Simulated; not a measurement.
Computed with DFT PBE, scalar-relativistic, plane waves, PAW. Several structures of Ba2Br were relaxed, and the powder pattern of one of them was computed from 10° to 70° in 2θ (λ = 1.5406 Å; lines under 1 % are left out).

Cu Kα1 powder pattern (kinematic, no thermal factors).
| 2θ (°) | relative intensity |
| --- | --- |
| 19.15 | 13 |
| 22.14 | 33 |
| 31.52 | 100 |
| 37.14 | 7 |
| 38.85 | 10 |
| 45.17 | 18 |
| 49.48 | 3 |
| 50.86 | 14 |
| 56.12 | 38 |
| 59.86 | 2 |
| 65.80 | 12 |
| 69.23 | 2 |

Task: Which structure gives it?
A.

Space group R-3m:H (No. 166). a = 4.472 Å, b = 4.472 Å, c = 25.229 Å, α = 90.00°, β = 90.00°, γ = 120.00°
| atom | site | symmetry | x | y | z |
| --- | --- | --- | --- | --- | --- |
| Ba | 6c | 3m | 0.6667 | 0.3333 | 0.0922 |
| Br | 3a | -3m | 0.0000 | 0.0000 | 0.0000 |

B.

Space group Fm-3m (No. 225). a = 8.022 Å, b = 8.022 Å, c = 8.022 Å, α = 90.00°, β = 90.00°, γ = 90.00°
| atom | site | symmetry | x | y | z |
| --- | --- | --- | --- | --- | --- |
| Ba | 8c | -43m | 0.2500 | 0.7500 | 0.7500 |
| Br | 4a | m-3m | 0.0000 | 0.0000 | 0.0000 |

C.

Space group P4/mmm (No. 123). a = 4.714 Å, b = 4.714 Å, c = 6.538 Å, α = 90.00°, β = 90.00°, γ = 90.00°
```csv
atom,site,symmetry,x,y,z
Ba,1a,4/mmm,0.0000,0.0000,0.0000
Ba,1d,4/mmm,0.5000,0.5000,0.5000
Br,1c,4/mmm,0.5000,0.5000,0.0000
```

Result: B. Its strongest line, at 2θ = 31.52°, has d = λ/(2 sin θ) = 2.836 Å and is the (2 2 0) reflection of the conventional Fm-3m cell with a = 8.022 Å. The others have their strongest lines at 27.0° (A); 26.7° (C).

The cells needn't be stable.
